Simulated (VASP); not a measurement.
A VASP 6.6.1 single-point calculation on Mg2Sn

INCAR

```
LASPH = .TRUE.
ISPIN = 2
GGA = CA
EDIFF = 1E-7
PREC = Accurate
LREAL = .FALSE.
LCHARG = .FALSE.
MAGMOM = 3 3 3
LWAVE = .FALSE.
NBANDS = 16
NSW = 0
IBRION = -1
ISMEAR = -1
NELM = 120
ISIF = 2
SIGMA = 0.02
ENCUT = 520
```

KPOINTS

```
KPOINTS created by Atomic Simulation Environment
0
Gamma
6 6 6
0 0 0
```

POSCAR

```
Sn Mg
 1.0000000000000000
     0.0000000000000000    3.3799352828128368    3.3799352828128368
     3.3799352828128368   -0.0000000000000000    3.3799352828128368
     3.3799352828128368    3.3799352828128368    0.0000000000000000
 Sn  Mg
   1   2
Cartesian
 -0.0000000000000000  0.0000000000000000 -0.0000000000000000
  1.6899676414064184  1.6899676414064184  1.6899676414064184
  5.0699029242192548  5.0699029242192548  5.0699029242192548
```

The recommended LDA PAW datasets give the neutral cell 18 valence electrons.

Command

```
mpirun -np 1 vasp_std
```

Task: How does this run end, and what does it give?

Result: It converged. Results: pressure -2.2 GPa; magnetic moment of the cell 0.00 μB.

OSZICAR

```
N       E                     dE             d eps       ncg     rms          rms(c)
DAV:   1     0.103688994135E+03    0.10369E+03   -0.81641E+03  1040   0.118E+03
DAV:   2     0.665914676790E+01   -0.97030E+02   -0.94340E+02  1080   0.304E+02
DAV:   3    -0.165654292867E+01   -0.83157E+01   -0.82767E+01  1280   0.784E+01
DAV:   4    -0.188188355724E+01   -0.22534E+00   -0.22530E+00  1272   0.138E+01
DAV:   5    -0.189146719629E+01   -0.95836E-02   -0.95834E-02  1488   0.263E+00    0.172E+01
DAV:   6    -0.889009543523E+01   -0.69986E+01   -0.22114E+00  1240   0.681E+00    0.591E+00
DAV:   7    -0.892181741271E+01   -0.31722E-01   -0.30319E-01  1200   0.385E+00    0.168E+00
DAV:   8    -0.889326924400E+01    0.28548E-01   -0.35980E-02  1224   0.168E+00    0.892E-01
DAV:   9    -0.888653672137E+01    0.67325E-02   -0.82447E-03  1400   0.797E-01    0.387E-01
DAV:  10    -0.888559255031E+01    0.94417E-03   -0.78759E-04  1288   0.270E-01    0.126E-01
DAV:  11    -0.888555852917E+01    0.34021E-04   -0.13752E-04  1152   0.113E-01    0.316E-02
DAV:  12    -0.888555983643E+01   -0.13073E-05   -0.30251E-05  1176   0.513E-02    0.978E-03
DAV:  13    -0.888555919253E+01    0.64391E-06   -0.20373E-06  1328   0.139E-02    0.477E-03
DAV:  14    -0.888555926446E+01   -0.71936E-07   -0.55076E-07  1120   0.400E-03
   1 F= -.88855593E+01 E0= -.88855324E+01  d E =-.537313E-04  mag=     0.0000
```

On sound settings LDA gives a gap of -0.19 eV on its mesh and a pressure of -2.1 GPa for the intended cell.

Cost: the VASP run behind this (3 atoms in its input) took 30 s of wall time on one MPI rank of Intel Xeon Platinum 8488C. The host was shared with other jobs.
